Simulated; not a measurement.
Input

```yaml
crystal:
  lattice:
    - [-1.4287749548, 1.4287749548, 1.4287749548]
    - [1.4287749548, -1.4287749548, 1.4287749548]
    - [1.4287749548, 1.4287749548, -1.4287749548]
  atoms:
    - { symbol: Mn, position: [0.0, 0.0, 0.0] }
hamiltonian:
  xc: pbe
  pseudopotentials:
    kind: paw
    paw:
      Mn: "pseudopotentials/Mn.paw"
basis:
  ecutwfc: 420
  fft_grid_basis: typed
kpoints:
  mp_grid: { grid: [18, 18, 18], shift: [0, 0, 0] }
magnetization:
  spin_polarized: false
scf:
  occupations: { method: fermi_dirac, width: 0.1 }
  lower_state_search: "off"
output:
  stress: true
```

and its output:

```
Engine: dft, x86_64-unknown-linux-gnu
Pseudopotentials: kind: paw
Pseudopotential: Mn, paw, valence charge 15, recommended cutoff 420 eV (normal) 
Functional definition: PBE
  parameter kappa = 0.804
  parameter beta = 0.06672455060314922
  exchange = pbe_x(kappa = kappa, mu = beta*pi^2/3)
  correlation = pbe_c(beta = beta)
Crystal: 1 atoms, lattice volume = 11.667 Å³
Basis set: ecut = 420 eV, 225 PW (Γ)
Bands: 12, of which v1, the nominal top of the filled ones, is band 8 counted from 1 (7 counted from 0)
Symmetry: 48 space group operations
Space group: Im-3m (ITA 229), of the structure as read, at distance tolerance 2.3e-5 Å
k-points: 195 of 5832
Non-local potential: Mn, projectors of the file, l = 0: 3, l = 1: 2, l = 2: 3, l = 3: 1
PAW form: soft (Blöchl's): semilocal exchange-correlation on the pseudo side does not see the compensation charge
PAW one-centre angular grid: Mn, 590 points (default); XC on 64 Gauss nodes
Initial density: superposition of atomic densities (neutral atoms: chi_scale 0, normalization atom), corrected by the library's trained network
Initial wavefunctions: pseudopotential atomic-orbital guess
Functional: x = pbe(κ = 0.804, μ = 0.2195149727645171), c = pbe(β = 0.06672455060314922)
SCF iter   1: F=—  HF=-3898.660936 eV  |F-HF|=—  |Δ(HF+E_count)|=         —  Δρ=1.41e-3  dr2=3.83e-5  ethr=1.77e-3  ⟨swp⟩=4.0  Hψ=11067  notcnv=0
SCF iter   2: F=—  HF=-3898.661022 eV  |F-HF|=—  |Δ(HF+E_count)|=   8.58e-5  Δρ=7.23e-4  dr2=9.32e-6  ethr=2.56e-7  ⟨swp⟩=2.1  Hψ=5187  notcnv=0
SCF iter   3: F=—  HF=-3898.661062 eV  |F-HF|=—  |Δ(HF+E_count)|=   4.04e-5  Δρ=4.42e-5  dr2=1.33e-7  ethr=6.21e-8  ⟨swp⟩=2.0  Hψ=3036  notcnv=0
iter 4 did not close the SCF: its close was put off for the readings that it lacked (scf_convergence_deferred on its scf_iter line)
SCF iter   4: F=-3898.661062 eV  HF=-3898.661062 eV  |F-HF|=3.08e-9  |Δ(HF+E_count)|=   1.35e-8  Δρ=9.43e-6  dr2=2.84e-9  ethr=8.88e-10  ⟨swp⟩=2.6  Hψ=4023  notcnv=0
iter 5 did not close the SCF: its close was put off for the readings that it lacked (scf_convergence_deferred on its scf_iter line)
SCF iter   5: F=-3898.661062 eV  HF=-3898.661062 eV  |F-HF|=9.64e-11  |Δ(HF+E_count)|=   3.41e-9  Δρ=1.73e-6  dr2=8.10e-11  ethr=1.89e-11  ⟨swp⟩=1.8  Hψ=3059  notcnv=0
SCF iter   6: F=-3898.661062 eV  HF=-3898.661062 eV  |F-HF|=4.55e-13  |Δ(HF+E_count)|=  1.03e-10  Δρ=5.25e-8  dr2=9.55e-14  ethr=1.00e-12  ⟨swp⟩=1.5  Hψ=5683  notcnv=0
SCF 1 converged in 6 iterations: F = -3898.661062 eV  dr2 = 9.55e-14
SCF converged after 6 iterations
Free energy (F): -3898.661062 eV
Harris-Foulkes:  -3898.661062 eV  (|F-HF|=4.55e-13)
Internal energy: -3898.580567 eV  (E = F + TS)
E sigma→0 (E₀):  -3898.620814 eV
Entropy (-TS):   -0.080495 eV (-80.495 meV/atom)
Fermi energy:    18.748367 eV
--- Per-component energies (eV) ---
  E_band       = -184.242405
  E_kinetic    = 305.760785
  E_local      = -1647.066735  (includes V_loc(G=0)·N_el)
  E_nonlocal   = 236.919566
  E_hartree    = 680.092918
  E_xc         = -114.787276
  E_vxc        = -147.033065  (∫ρ·V_xc dr)
  E_paw        = -1296.399178  (= ΣΔE_a)
  E_vpaw       = -293.008773  (= ΣTr[D̂ρ^β])
  E_aug_tail   = -0.000009  (compensation charges beyond the density's cutoff)
  E_ewald      = -2063.100638
  E_smearing   = -0.080495  (= −TS)
  E_closure    = 0.000000  (closes the sum)
  Σ components = -3898.661062   (vs F -3898.661062, Δ=0.00e0)
--- Stress (GPa, compression-positive) ---
      -17.868996       0.000000      -0.000000
        0.000000     -17.868996       0.000000
        0.000000      -0.000000     -17.868996
  P = ⅓ Tr σ = -17.8690 GPa (-178.690 kbar)
```

Timing: the PBE equation of state behind this took 3.2 s of wall time on one thread (processor not recorded). The program was a development build.
